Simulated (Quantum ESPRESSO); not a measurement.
# HfO2 (Fm-3m): zone-centre phonons, part 3 of 5

Aim: the zone-centre modes of HfO2 (Fm-3m).

Quantum ESPRESSO 7.5; DFT PBEsol, scalar-relativistic, plane waves, PseudoDojo norm-conserving pseudopotentials.

So far. Step 5 (Zone-centre response): The acoustic modes at Γ come out as far as 1.8 cm⁻¹ from zero, where they should vanish, a small numerical error; the Born charges miss their sum rule by 5.0e-4 e, which is good. Step 6 (Zone-centre analysis): The rule moves no optical mode by more than 0.1 cm⁻¹.

## Step 7: A frozen mode

The atoms are moved along one mode, by 0.015 Å at most in any Cartesian component, and the restoring forces give its frequency without the response code: a check of the response kernel of this functional.

The input, frozen.in:

```
&CONTROL
  calculation = 'scf'
  prefix      = 'x'
  outdir      = './tmp'
  pseudo_dir  = './pseudo'
  tprnfor     = .true.
/
&SYSTEM
  ibrav       = 0
  nat         = 3
  ntyp        = 2
  ecutwfc     = 92.0
  occupations = 'fixed'
  nbnd        = 14
/
&ELECTRONS
  conv_thr         = 1.0d-11
  mixing_beta      = 0.7
  electron_maxstep = 100
/
ATOMIC_SPECIES
 Hf    178.4900  Hf.upf
 O      15.9990  O.upf
CELL_PARAMETERS angstrom
    -2.510851970    0.000000000    2.510851970
     0.000000000    2.510851970    2.510851970
    -2.510851970    2.510851970    0.000000000
ATOMIC_POSITIONS crystal
 Hf     0.000000000   0.000000000   0.000000000
 O      0.752987034   0.752987034   0.747012966
 O      0.247012966   0.247012966   0.252987034
K_POINTS automatic
 8 8 8 0 0 0
```

The run is started by

```console
$ OMP_NUM_THREADS=1 mpirun -n 4 pw.x -nk 4 -in frozen.in > frozen.out
```

Output:

```text
[banners, grids, parts of the stress and lines that vanish by symmetry left out]
[banner, memory and clock lines left out]
Program PWSCF v.7.5

     Message from routine setup:
     using ibrav=0 with symmetry is DISCOURAGED, use correct ibrav instead

     G-vector sticks info

     bravais-lattice index     =            0
     lattice parameter (alat)  =       6.7102  a.u.
     unit-cell volume          =     213.6436 (a.u.)^3
     number of atoms/cell      =            3
     number of atomic types    =            2
     number of electrons       =        24.00
     number of Kohn-Sham states=           14
     kinetic-energy cutoff     =      92.0000  Ry
     charge density cutoff     =     368.0000  Ry
     scf convergence threshold =      1.0E-11
     mixing beta               =       0.7000
     number of iterations used =            8  plain     mixing
     Exchange-correlation= PBESOL
                           (   1   4  10   8   0   0   0)

     celldm(1)=   6.710192  celldm(2)=   0.000000  celldm(3)=   0.000000
     celldm(4)=   0.000000  celldm(5)=   0.000000  celldm(6)=   0.000000

     crystal axes: (cart. coord. in units of alat)
               a(1) = (  -0.707107   0.000000   0.707107 )
               a(2) = (   0.000000   0.707107   0.707107 )
               a(3) = (  -0.707107   0.707107   0.000000 )

     reciprocal axes: (cart. coord. in units 2 pi/alat)
               b(1) = ( -0.707107 -0.707107  0.707107 )
               b(2) = (  0.707107  0.707107  0.707107 )
               b(3) = ( -0.707107  0.707107 -0.707107 )

     PseudoPot. # 1 for Hf read from file:
     ./pseudo/Hf.upf
     Pseudo is Norm-conserving + core correction, Zval = 12.0
     Using radial grid of 1656 points,  8 beta functions with:
                l(1) =   0
                l(2) =   0
                l(3) =   1
                l(4) =   1
                l(5) =   2
                l(6) =   2
                l(7) =   3
                l(8) =   3

     PseudoPot. # 2 for O  read from file:
     ./pseudo/O.upf
     Pseudo is Norm-conserving + core correction, Zval =  6.0
     Using radial grid of  936 points,  5 beta functions with:
                l(1) =   0
                l(2) =   0
                l(3) =   1
                l(4) =   1
                l(5) =   2

     atomic species   valence    mass     pseudopotential
     Hf               12.00   178.49000     Hf( 1.00)
     O                 6.00    15.99900     O ( 1.00)

      8 Sym. Ops., with inversion, found

   Cartesian axes

     site n.     atom                  positions (alat units)
         1        Hf     tau(   1) = (   0.0000000   0.0000000   0.0000000  )
         2        O      tau(   2) = (  -1.0606602   1.0606602   1.0648845  )
         3        O      tau(   3) = (  -0.3535534   0.3535534   0.3493291  )

     number of k points=    95
                       cart. coord. in units 2pi/alat
        k(    1) = (   0.0000000   0.0000000   0.0000000), wk =   0.0039062
        k(    2) = (  -0.0883883   0.0883883  -0.0883883), wk =   0.0156250
        k(    3) = (  -0.1767767   0.1767767  -0.1767767), wk =   0.0156250
        [... further k-points left out ...]

     Dense  grid:    25509 G-vectors     FFT dimensions: (  45,  45,  45)

     Initial potential from superposition of free atoms

     starting charge      23.9983, renormalised to      24.0000
     Starting wfcs are   18 randomized atomic wfcs

     per-process dynamical memory:    40.2 Mb

     Self-consistent Calculation

     iteration #  1     ecut=    92.00 Ry     beta= 0.70
     Davidson diagonalization with overlap
     ethr =  1.00E-02,  avg # of iterations =  2.0

     total energy              =    -178.68290909 Ry
     estimated scf accuracy    <       0.99218266 Ry

     iteration #  2     ecut=    92.00 Ry     beta= 0.70
     Davidson diagonalization with overlap
     ethr =  4.13E-03,  avg # of iterations =  4.0

     total energy              =    -178.91505840 Ry
     estimated scf accuracy    <       1.28261272 Ry

     iteration #  3     ecut=    92.00 Ry     beta= 0.70
     Davidson diagonalization with overlap
     ethr =  4.13E-03,  avg # of iterations =  2.3

     total energy              =    -179.13628853 Ry
     estimated scf accuracy    <       0.01440518 Ry

     iteration #  4     ecut=    92.00 Ry     beta= 0.70
     Davidson diagonalization with overlap
     ethr =  6.00E-05,  avg # of iterations =  5.4

     total energy              =    -179.15405613 Ry
     estimated scf accuracy    <       0.07218936 Ry

     iteration #  5     ecut=    92.00 Ry     beta= 0.70
     Davidson diagonalization with overlap
     ethr =  6.00E-05,  avg # of iterations =  3.2

     total energy              =    -179.16984033 Ry
     estimated scf accuracy    <       0.00631394 Ry

     iteration #  6     ecut=    92.00 Ry     beta= 0.70
     Davidson diagonalization with overlap
     ethr =  2.63E-05,  avg # of iterations =  3.9

     total energy              =    -179.15187234 Ry
     estimated scf accuracy    <       0.04169511 Ry

     iteration #  7     ecut=    92.00 Ry     beta= 0.70
     Davidson diagonalization with overlap
     ethr =  2.63E-05,  avg # of iterations =  4.4

     total energy              =    -179.16001929 Ry
     estimated scf accuracy    <       0.00000761 Ry

     iteration #  8     ecut=    92.00 Ry     beta= 0.70
     Davidson diagonalization with overlap
     ethr =  3.17E-08,  avg # of iterations =  7.7

     total energy              =    -179.15996671 Ry
     estimated scf accuracy    <       0.00058672 Ry

     iteration #  9     ecut=    92.00 Ry     beta= 0.70
     Davidson diagonalization with overlap
     ethr =  3.17E-08,  avg # of iterations =  6.3

     total energy              =    -179.16012024 Ry
     estimated scf accuracy    <       0.00002335 Ry

     iteration # 10     ecut=    92.00 Ry     beta= 0.70
     Davidson diagonalization with overlap
     ethr =  3.17E-08,  avg # of iterations =  2.0

     total energy              =    -179.16011963 Ry
     estimated scf accuracy    <       0.00000649 Ry

     iteration # 11     ecut=    92.00 Ry     beta= 0.70
     Davidson diagonalization with overlap
     ethr =  2.70E-08,  avg # of iterations =  2.0

     total energy              =    -179.16012015 Ry
     estimated scf accuracy    <       0.00000163 Ry

     iteration # 12     ecut=    92.00 Ry     beta= 0.70
     Davidson diagonalization with overlap
     ethr =  6.80E-09,  avg # of iterations =  1.6

     total energy              =    -179.16011957 Ry
     estimated scf accuracy    <       0.00000141 Ry

     iteration # 13     ecut=    92.00 Ry     beta= 0.70
     Davidson diagonalization with overlap
     ethr =  5.87E-09,  avg # of iterations =  3.9

     total energy              =    -179.16011999 Ry
     estimated scf accuracy    <          7.3E-09 Ry

     iteration # 14     ecut=    92.00 Ry     beta= 0.70
     Davidson diagonalization with overlap
     ethr =  3.03E-11,  avg # of iterations =  5.4

     total energy              =    -179.16011999 Ry
     estimated scf accuracy    <       0.00000009 Ry

     iteration # 15     ecut=    92.00 Ry     beta= 0.70
     Davidson diagonalization with overlap
     ethr =  3.03E-11,  avg # of iterations =  2.4

     total energy              =    -179.16011998 Ry
     estimated scf accuracy    <       0.00000005 Ry

     iteration # 16     ecut=    92.00 Ry     beta= 0.70
     Davidson diagonalization with overlap
     ethr =  3.03E-11,  avg # of iterations =  4.0

     total energy              =    -179.16011998 Ry
     estimated scf accuracy    <          3.7E-09 Ry

     iteration # 17     ecut=    92.00 Ry     beta= 0.70
     Davidson diagonalization with overlap
     ethr =  1.55E-11,  avg # of iterations =  2.8

     total energy              =    -179.16011998 Ry
     estimated scf accuracy    <          2.4E-10 Ry

     iteration # 18     ecut=    92.00 Ry     beta= 0.70
     Davidson diagonalization with overlap
     ethr =  9.93E-13,  avg # of iterations =  4.1

     total energy              =    -179.16011998 Ry
     estimated scf accuracy    <          4.3E-11 Ry

     iteration # 19     ecut=    92.00 Ry     beta= 0.70
     Davidson diagonalization with overlap
     ethr =  1.80E-13,  avg # of iterations =  3.7

     total energy              =    -179.16011998 Ry
     estimated scf accuracy    <          1.9E-11 Ry

     iteration # 20     ecut=    92.00 Ry     beta= 0.70
     Davidson diagonalization with overlap
     ethr =  1.00E-13,  avg # of iterations =  2.4

     End of self-consistent calculation

          k = 0.0000 0.0000 0.0000 (  3143 PWs)   bands (ev):

   -48.2129 -16.7254 -16.7242 -16.7230  -6.1020  -2.8237   7.0907   7.1235
     7.1619  12.0472  12.0728  12.0895  16.6040  16.6043

          k =-0.0884 0.0884-0.0884 (  3191 PWs)   bands (ev):

   -48.2105 -16.8041 -16.7340 -16.7326  -5.8703  -3.0206   7.2771   7.3191
     7.5567  11.6101  11.7432  11.7697  16.9122  16.9314

     [... levels at further k-points left out ...]

     highest occupied, lowest unoccupied level (ev):    12.7029   16.4810

!    total energy              =    -179.16011998 Ry
     estimated scf accuracy    <          1.8E-13 Ry

     The total energy is the sum of the following terms:
     one-electron contribution =     -24.18745210 Ry
     hartree contribution      =      27.03134023 Ry
     xc contribution           =     -45.04362071 Ry
     ewald contribution        =    -136.96038741 Ry

     convergence has been achieved in  20 iterations

     Forces acting on atoms (cartesian axes, Ry/au):

     atom    1 type  1   force =     0.00000000    0.00000000   -0.00000000
     atom    2 type  2   force =     0.00000000    0.00000000   -0.01178890
     atom    3 type  2   force =     0.00000000    0.00000000    0.01178890

     Total force =     0.016672     Total SCF correction =     0.000000

     XML data file, charge density, pseudopotentials, collected wavefunctions
```

Elapsed: 47 s, on 4 MPI ranks of Arm Neoverse V2, shared host; 3.1 min of CPU time.

Numbers from this step:

| Quantity | Value |
| --- | --- |
| gap on the k-mesh | 3.778 eV |
| frequency from the forces | 586 cm⁻¹ |
| frequency from linear response | 585.7 cm⁻¹ |

The forces give 586.0 cm⁻¹ against 585.7 cm⁻¹ from linear response after the sum rule.

## Step 8: A frozen mode

The atoms are moved along one mode, by 0.015 Å at most in any Cartesian component, and the restoring forces give its frequency without the response code: a check of the response kernel of this functional.

frozen.in: that of step 7 with these lines changed.

```diff
@@ -28,5 +28,5 @@
 ATOMIC_POSITIONS crystal
- Hf     0.000000000   0.000000000   0.000000000
- O      0.752987034   0.752987034   0.747012966
- O      0.247012966   0.247012966   0.252987034
+ Hf    -0.000633971  -0.000436963   0.000554170
+ O      0.753536778   0.752437290   0.746908385
+ O      0.253536778   0.252437290   0.246908385
 K_POINTS automatic
```

Output:

```text
[banner, memory and clock lines left out]
Program PWSCF v.7.5

     G-vector sticks info

     bravais-lattice index     =            0
     lattice parameter (alat)  =       6.7102  a.u.
     unit-cell volume          =     213.6436 (a.u.)^3
     number of atoms/cell      =            3
     number of atomic types    =            2
     number of electrons       =        24.00
     number of Kohn-Sham states=           14
     kinetic-energy cutoff     =      92.0000  Ry
     charge density cutoff     =     368.0000  Ry
     scf convergence threshold =      1.0E-11
     mixing beta               =       0.7000
     number of iterations used =            8  plain     mixing
     Exchange-correlation= PBESOL
                           (   1   4  10   8   0   0   0)

     celldm(1)=   6.710192  celldm(2)=   0.000000  celldm(3)=   0.000000
     celldm(4)=   0.000000  celldm(5)=   0.000000  celldm(6)=   0.000000

     crystal axes: (cart. coord. in units of alat)
               a(1) = (  -0.707107   0.000000   0.707107 )
               a(2) = (   0.000000   0.707107   0.707107 )
               a(3) = (  -0.707107   0.707107   0.000000 )

     reciprocal axes: (cart. coord. in units 2 pi/alat)
               b(1) = ( -0.707107 -0.707107  0.707107 )
               b(2) = (  0.707107  0.707107  0.707107 )
               b(3) = ( -0.707107  0.707107 -0.707107 )

     PseudoPot. # 1 for Hf read from file:
     ./pseudo/Hf.upf
     Pseudo is Norm-conserving + core correction, Zval = 12.0
     Using radial grid of 1656 points,  8 beta functions with:
                l(1) =   0
                l(2) =   0
                l(3) =   1
                l(4) =   1
                l(5) =   2
                l(6) =   2
                l(7) =   3
                l(8) =   3

     PseudoPot. # 2 for O  read from file:
     ./pseudo/O.upf
     Pseudo is Norm-conserving + core correction, Zval =  6.0
     Using radial grid of  936 points,  5 beta functions with:
                l(1) =   0
                l(2) =   0
                l(3) =   1
                l(4) =   1
                l(5) =   2

     atomic species   valence    mass     pseudopotential
     Hf               12.00   178.49000     Hf( 1.00)
     O                 6.00    15.99900     O ( 1.00)

     No symmetry found

   Cartesian axes

     site n.     atom                  positions (alat units)
         1        Hf     tau(   1) = (   0.0000564   0.0000829  -0.0007573  )
         2        O      tau(   2) = (  -1.0609749   1.0601975   1.0648845  )
         3        O      tau(   3) = (  -0.3538682   0.3530907   0.3577777  )

     number of k points=   260

     Number of k-points >= 100: set verbosity='high' to print them.

     Dense  grid:    25509 G-vectors     FFT dimensions: (  45,  45,  45)

     Initial potential from superposition of free atoms

     starting charge      23.9983, renormalised to      24.0000
     Starting wfcs are   18 randomized atomic wfcs

     per-process dynamical memory:    67.5 Mb

     Self-consistent Calculation

     iteration #  1     ecut=    92.00 Ry     beta= 0.70
     Davidson diagonalization with overlap
     ethr =  1.00E-02,  avg # of iterations =  2.0

     total energy              =    -178.68417220 Ry
     estimated scf accuracy    <       0.99095183 Ry

     iteration #  2     ecut=    92.00 Ry     beta= 0.70
     Davidson diagonalization with overlap
     ethr =  4.13E-03,  avg # of iterations =  4.0

     total energy              =    -178.91633002 Ry
     estimated scf accuracy    <       1.27756958 Ry

     iteration #  3     ecut=    92.00 Ry     beta= 0.70
     Davidson diagonalization with overlap
     ethr =  4.13E-03,  avg # of iterations =  2.3

     total energy              =    -179.13661489 Ry
     estimated scf accuracy    <       0.01434933 Ry

     iteration #  4     ecut=    92.00 Ry     beta= 0.70
     Davidson diagonalization with overlap
     ethr =  5.98E-05,  avg # of iterations =  5.4

     total energy              =    -179.15450260 Ry
     estimated scf accuracy    <       0.07173930 Ry

     iteration #  5     ecut=    92.00 Ry     beta= 0.70
     Davidson diagonalization with overlap
     ethr =  5.98E-05,  avg # of iterations =  3.2

     total energy              =    -179.17020564 Ry
     estimated scf accuracy    <       0.00650394 Ry

     iteration #  6     ecut=    92.00 Ry     beta= 0.70
     Davidson diagonalization with overlap
     ethr =  2.71E-05,  avg # of iterations =  3.9

     total energy              =    -179.15216782 Ry
     estimated scf accuracy    <       0.04173573 Ry

     iteration #  7     ecut=    92.00 Ry     beta= 0.70
     Davidson diagonalization with overlap
     ethr =  2.71E-05,  avg # of iterations =  4.3

     total energy              =    -179.16026512 Ry
     estimated scf accuracy    <       0.00001019 Ry

     iteration #  8     ecut=    92.00 Ry     beta= 0.70
     Davidson diagonalization with overlap
     ethr =  4.24E-08,  avg # of iterations =  7.7

     total energy              =    -179.16029095 Ry
     estimated scf accuracy    <       0.00055030 Ry

     iteration #  9     ecut=    92.00 Ry     beta= 0.70
     Davidson diagonalization with overlap
     ethr =  4.24E-08,  avg # of iterations =  5.5

     total energy              =    -179.16038868 Ry
     estimated scf accuracy    <       0.00000092 Ry

     iteration # 10     ecut=    92.00 Ry     beta= 0.70
     Davidson diagonalization with overlap
     ethr =  3.84E-09,  avg # of iterations =  5.6

     total energy              =    -179.16038784 Ry
     estimated scf accuracy    <       0.00002016 Ry

     iteration # 11     ecut=    92.00 Ry     beta= 0.70
     Davidson diagonalization with overlap
     ethr =  3.84E-09,  avg # of iterations =  4.5

     total energy              =    -179.16038841 Ry
     estimated scf accuracy    <       0.00000348 Ry

     iteration # 12     ecut=    92.00 Ry     beta= 0.70
     Davidson diagonalization with overlap
     ethr =  3.84E-09,  avg # of iterations =  3.0

     total energy              =    -179.16038809 Ry
     estimated scf accuracy    <       0.00000108 Ry

     iteration # 13     ecut=    92.00 Ry     beta= 0.70
     Davidson diagonalization with overlap
     ethr =  3.84E-09,  avg # of iterations =  2.8

     total energy              =    -179.16038832 Ry
     estimated scf accuracy    <          4.9E-09 Ry

     iteration # 14     ecut=    92.00 Ry     beta= 0.70
     Davidson diagonalization with overlap
     ethr =  2.04E-11,  avg # of iterations =  5.3

     total energy              =    -179.16038834 Ry
     estimated scf accuracy    <          4.1E-09 Ry

     iteration # 15     ecut=    92.00 Ry     beta= 0.70
     Davidson diagonalization with overlap
     ethr =  1.72E-11,  avg # of iterations =  1.0

     total energy              =    -179.16038834 Ry
     estimated scf accuracy    <          4.6E-09 Ry

     iteration # 16     ecut=    92.00 Ry     beta= 0.70
     Davidson diagonalization with overlap
     ethr =  1.72E-11,  avg # of iterations =  2.0

     total energy              =    -179.16038834 Ry
     estimated scf accuracy    <          6.1E-10 Ry

     iteration # 17     ecut=    92.00 Ry     beta= 0.70
     Davidson diagonalization with overlap
     ethr =  2.55E-12,  avg # of iterations =  4.2

     total energy              =    -179.16038834 Ry
     estimated scf accuracy    <          3.8E-10 Ry

     iteration # 18     ecut=    92.00 Ry     beta= 0.70
     Davidson diagonalization with overlap
     ethr =  1.60E-12,  avg # of iterations =  1.8

     total energy              =    -179.16038834 Ry
     estimated scf accuracy    <          4.6E-11 Ry

     iteration # 19     ecut=    92.00 Ry     beta= 0.70
     Davidson diagonalization with overlap
     ethr =  1.91E-13,  avg # of iterations =  3.9

     End of self-consistent calculation

     Number of k-points >= 100: set verbosity='high' to print the bands.

     highest occupied, lowest unoccupied level (ev):    12.7013   16.4835

!    total energy              =    -179.16038834 Ry
     estimated scf accuracy    <          2.4E-12 Ry

     The total energy is the sum of the following terms:
     one-electron contribution =     -24.18471183 Ry
     hartree contribution      =      27.02969237 Ry
     xc contribution           =     -45.04365330 Ry
     ewald contribution        =    -136.96171558 Ry

     convergence has been achieved in  19 iterations

     Forces acting on atoms (cartesian axes, Ry/au):

     atom    1 type  1   force =    -0.00028823   -0.00042362    0.00386512
     atom    2 type  2   force =     0.00011151    0.00018961   -0.00193014
     atom    3 type  2   force =     0.00017673    0.00023401   -0.00193498

     Total force =     0.004776     Total SCF correction =     0.000000

     XML data file, charge density, pseudopotentials, collected wavefunctions
```

Wall time 2 min (4 MPI ranks); 8 min of CPU time.

Read from the output:

- gap on the k-mesh: 3.782 eV
- frequency from the forces: 237.3 cm⁻¹
- frequency from linear response: 236.9 cm⁻¹

The forces give 237.3 cm⁻¹ against 236.9 cm⁻¹ from linear response after the sum rule.

(Part 3 of 5 ends here.)

[Host names and launcher messages were left out of these logs when they were recorded.]

[Logs are printed without paths, hosts, clocks, repeated set-up lines and the standing remarks that a program may print on its own settings, such as how far it seeks lower states.]

[Hosts, paths, dates, database ids (printed as entryN), source tags and the programs' standing remarks are cut or masked in the printed files.]
